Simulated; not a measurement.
input.yaml

```yaml
crystal:
  lattice:
    - [6.0233934858, 0.0, 0.0]
    - [-3.0116967429, 5.2164117757, 0.0]
    - [0.0, 0.0, 3.5631943658]
  atoms:
    - { symbol: Na, position: [1.0, 0.0, 0.0] }
    - { symbol: Na, position: [0.3333333333, 0.6666666667, 0.5] }
    - { symbol: Na, position: [0.6666666667, 0.3333333333, 0.5] }
hamiltonian:
  xc: pbe
  pseudopotentials:
    kind: paw
    paw:
      Na: "pseudopotentials/Na.paw"
basis:
  ecutwfc: 420
  fft_grid_basis: typed
kpoints:
  mp_grid: { grid: [8, 8, 12], shift: [0, 0, 0] }
magnetization:
  spin_polarized: false
scf:
  occupations: { method: fermi_dirac, width: 0.1 }
```

and its output:

```
Engine: dft, x86_64-unknown-linux-gnu
Pseudopotentials: kind: paw
Pseudopotential: Na, paw, valence charge 9, recommended cutoff 420 eV (normal) 
Functional definition: PBE
  parameter kappa = 0.804
  parameter beta = 0.06672455060314922
  exchange = pbe_x(kappa = kappa, mu = beta*pi^2/3)
  correlation = pbe_c(beta = beta)
Crystal: 3 atoms, lattice volume = 111.957 Å³
Basis set: ecut = 420 eV, 2177 PW (Γ)
Bands: 18, of which v1, the nominal top of the filled ones, is band 14 counted from 1 (13 counted from 0)
Symmetry: 24 space group operations
Space group: P6/mmm (ITA 191), of the structure as read, at distance tolerance 4.8e-5 Å
k-points: 70 of 768
Non-local potential: Na, projectors of the file, l = 0: 3, l = 1: 2, l = 2: 1
PAW form: soft (Blöchl's): semilocal exchange-correlation on the pseudo side does not see the compensation charge
PAW one-centre angular grid: Na, 110 points (default); XC on 64 Gauss nodes
Initial density: superposition of atomic densities (neutral atoms: chi_scale 0, normalization atom), corrected by the library's trained network
Initial wavefunctions: pseudopotential atomic-orbital guess
Functional: x = pbe(κ = 0.804, μ = 0.2195149727645171), c = pbe(β = 0.06672455060314922)
SCF iter   1: F=—  HF=-4459.240142 eV  |F-HF|=—  |Δ(HF+E_count)|=         —  Δρ=5.26e-4  dr2=1.51e-4  ethr=1.77e-3  ⟨swp⟩=4.2  Hψ=5278  notcnv=0
SCF iter   2: F=—  HF=-4459.239075 eV  |F-HF|=—  |Δ(HF+E_count)|=   1.07e-3  Δρ=2.01e-4  dr2=3.72e-5  ethr=5.58e-7  ⟨swp⟩=2.2  Hψ=2799  notcnv=0
SCF iter   3: F=—  HF=-4459.239116 eV  |F-HF|=—  |Δ(HF+E_count)|=   4.18e-5  Δρ=1.00e-4  dr2=1.64e-5  ethr=1.38e-7  ⟨swp⟩=2.7  Hψ=2191  notcnv=0
SCF iter   4: F=—  HF=-4459.239136 eV  |F-HF|=—  |Δ(HF+E_count)|=   2.00e-5  Δρ=4.66e-5  dr2=3.16e-6  ethr=6.09e-8  ⟨swp⟩=2.9  Hψ=2040  notcnv=0
SCF iter   5: F=—  HF=-4459.239137 eV  |F-HF|=—  |Δ(HF+E_count)|=   2.44e-7  Δρ=1.27e-5  dr2=1.48e-7  ethr=1.17e-8  ⟨swp⟩=2.0  Hψ=2064  notcnv=0
SCF iter   6: F=-4459.239137 eV  HF=-4459.239137 eV  |F-HF|=3.27e-8  |Δ(HF+E_count)|=   7.02e-8  Δρ=6.70e-6  dr2=3.06e-8  ethr=3.70e-10  ⟨swp⟩=2.0  Hψ=2483  notcnv=0
SCF 1 converged in 6 iterations: F = -4459.239137 eV  dr2 = 3.06e-8
SCF converged after 6 iterations
Free energy (F): -4459.239137 eV
Harris-Foulkes:  -4459.239137 eV  (|F-HF|=3.27e-8)
Internal energy: -4459.189703 eV  (E = F + TS)
E sigma→0 (E₀):  -4459.214420 eV
Entropy (-TS):   -0.049434 eV (-16.478 meV/atom)
Fermi energy:    1.713953 eV
--- Per-component energies (eV) ---
  E_band       = -724.475035
  E_kinetic    = 360.484251
  E_local      = -4338.569067  (includes V_loc(G=0)·N_el)
  E_nonlocal   = 345.319274
  E_hartree    = 1587.919286
  E_xc         = -115.029885
  E_vxc        = -147.796852  (∫ρ·V_xc dr)
  E_paw        = -789.491683  (= ΣΔE_a)
  E_vpaw       = -119.758376  (= ΣTr[D̂ρ^β])
  E_aug_tail   = -0.000099  (compensation charges beyond the density's cutoff)
  E_ewald      = -1509.821779
  E_smearing   = -0.049434  (= −TS)
  E_closure    = -0.000000  (closes the sum)
  Σ components = -4459.239137   (vs F -4459.239137, Δ=0.00e0)
```

Command:

```sh
dft run input.yaml --threads 1 --pin off --max-ram 3584MiB --backend cpu --events-out ev --progress --plain --runs-dir out
```

On 1 thread of Intel(R) Xeon(R) Platinum 8259CL CPU @ 2.50GHz (Skylake/Cascade Lake) (shared host) this took about 6.7 s of wall time and 6.1 s of CPU time.
